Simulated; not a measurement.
Mg2Ge built on the antifluorite prototype, relaxed with r2SCAN: space group Fm-3m (No. 225), cubic; conventional cell a = 6.366 Å, 21.50 Å³ an atom. Ge is surrounded by 8 Mg at 2.76 Å; Mg is surrounded by 4 Ge at 2.76 Å. It was then strained (uniaxial along z, other directions held), atoms relaxed again within the symmetry left. Unstrained, HSE06 gives 0.512 eV (Γ → X, 6×6×6 mesh), and the band edges keep their places in every row. Only one sign of strain is shown, since it lowers the symmetry, and equivalent edge states can then move with another slope on the other side. Stress is positive in compression. Calculated for a static, non-magnetic cell.

Axes as in this cell:
```xyz
3
Lattice="0.0000 3.1831 3.1831 3.1831 0.0000 3.1831 3.1831 3.1831 0.0000" Properties=species:S:1:pos:R:3 pbc="T T T"
Ge    0.0000    0.0000    0.0000
Mg    1.5916    1.5916    1.5916
Mg    4.7747    4.7747    4.7747
```

| strain (%) | ε | ΔE_g, HSE06 (eV) | Δσ_zz, r2SCAN (GPa) |
| --- | --- | --- | --- |
| +1.0 | +0.0100 | -0.023 | -1.22 |
| +3.0 | +0.0300 | -0.070 | -3.51 |
| +4.0 | +0.0400 | -0.093 | -4.58 |

Fit ΔE_g = a x + b x² to these rows by least squares, with x = ε.
The normal equations take Σx² = 2.600e-03, Σx³ = 9.200e-05, Σx⁴ = 3.380e-06, ΣxΔE = -6.050e-03 and Σx²ΔE = -2.141e-04, and give a = -2.32 eV, b = -0.2 eV; the largest residual is 0.000 eV.

Fit the change of σ_zz in the same way.
Δσ_zz = -124.5 x + (250) x² GPa. The slope, 125 GPa, is C₁₁ in these axes.

Predict the withheld row at +2.0 % (x = +0.0200).
ΔE_g ≈ -2.32 × (+0.0200) + (-0.2) × (+0.0200)² = -0.046 eV, and Δσ_zz ≈ -2.39 GPa. The runs give -0.046 eV and -2.39 GPa, off by 0.000 eV and 0.00 GPa.

The runs are scalar-relativistic, without spin-orbit coupling.

Wall-clock times with 3 atoms in the input: r2SCAN single point (5 runs), 1.4 to 5.7 s each on 2 to 4 threads; HSE06 single point (5 runs), 25 to 62 s each on 2 to 4 threads, plus one NVIDIA H100 GPU for 4 of the runs. They ran on 2 to 4 threads of AMD EPYC 7R13 (Zen 3) or Intel Xeon 6975P-C (Granite Rapids), plus one NVIDIA H100 GPU for 4 of the runs. The times give a sense of scale, and aren't a controlled comparison. The hosts were shared, and the program was a development build.
